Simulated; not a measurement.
## ThGa2 (AlB2-type structure)

The computed numbers are results of LDA, scalar-relativistic (no spin polarisation) in a plane-wave PAW code at 420 eV, Γ-centred 8×8×8 mesh, 0.05 eV Gaussian smearing. The datasets are the program's generated set soft_2.

```yaml
crystal:
  lattice:
    - [4.18214, 0.00000, 0.00000]
    - [-2.09107, 3.62184, 0.00000]
    - [0.00000, 0.00000, 4.16823]
  atoms:
    - { symbol: Th, position: [0.00000, 0.00000, 0.00000] }
    - { symbol: Ga, position: [0.33333, 0.66667, 0.50000] }
    - { symbol: Ga, position: [0.66667, 0.33333, 0.50000] }
```

The start was a prototype's sites filled with these elements; the Crystallography Open Database holds the compound in this structure.

The cell has space group P6/mmm (read at 0.01 Å). In it the stress is 0.00, 0.00, -0.01, 0.00, 0.00, 0.00 GPa and the largest force component 0.000 eV/Å. Each change below starts from this cell, without further relaxation. Stress is in GPa, positive in compression, in the order xx, yy, zz, yz, xz, xy; energies are counted from the cell above and are free energies with the smearing's entropy, which match forces and stress in a metal.

Question: What happens when atom 1 (Th) is moved by 0.02 Å along y?

Answer: The energy changes by 1.2 meV per cell, and the force on it along the shift is -0.120 eV/Å (−F/u = 6.00 eV/Å²). Stress: 0.01, 0.01, 0.01, 0.00, 0.00, 0.00.
```
atom  Fx (eV/Å)      Fy     Fz
 Th1      0.000  -0.120  0.000
 Ga2      0.000   0.061  0.000
 Ga3      0.000   0.059  0.000
```
In a harmonic crystal the energy would rise by −½F·u = ½ × 6.00 × 0.02² eV = 1.2 meV, which matches.

Question: What stress follows from an engineering strain of 2 % in yz, atoms carried along?

Answer: 0.03, 0.08, 0.06, -1.93, 0.00, 0.00 GPa; the energy changes by 7.6 meV per cell.
The change of the stress over the strain gives a clamped-atom stiffness of about 96 GPa for this component.
In a harmonic crystal the energy would rise by V(½Cε² − σ₀ε), with σ₀ the stress of the unstrained cell, = 7.6 meV, which matches.

Spin–orbit coupling, which matters for such heavy elements, is left out. The relaxed cell is 5 % smaller in volume than the cell of this structure in the Crystallography Open Database (22.17 Å³/atom, 1983).

Cost: 3 timed runs behind this (LDA single point; inputs of 3 atoms) needed 5.9 to 12 s of wall time each, on 4 threads of Arm Neoverse N1. Launch command: `dft run input.yaml --threads 4 --pin off --max-ram 4096MiB --backend cpu --events-out ev --progress --plain --runs-dir out`. The hosts were shared, so the times are rough. The program was a development build.
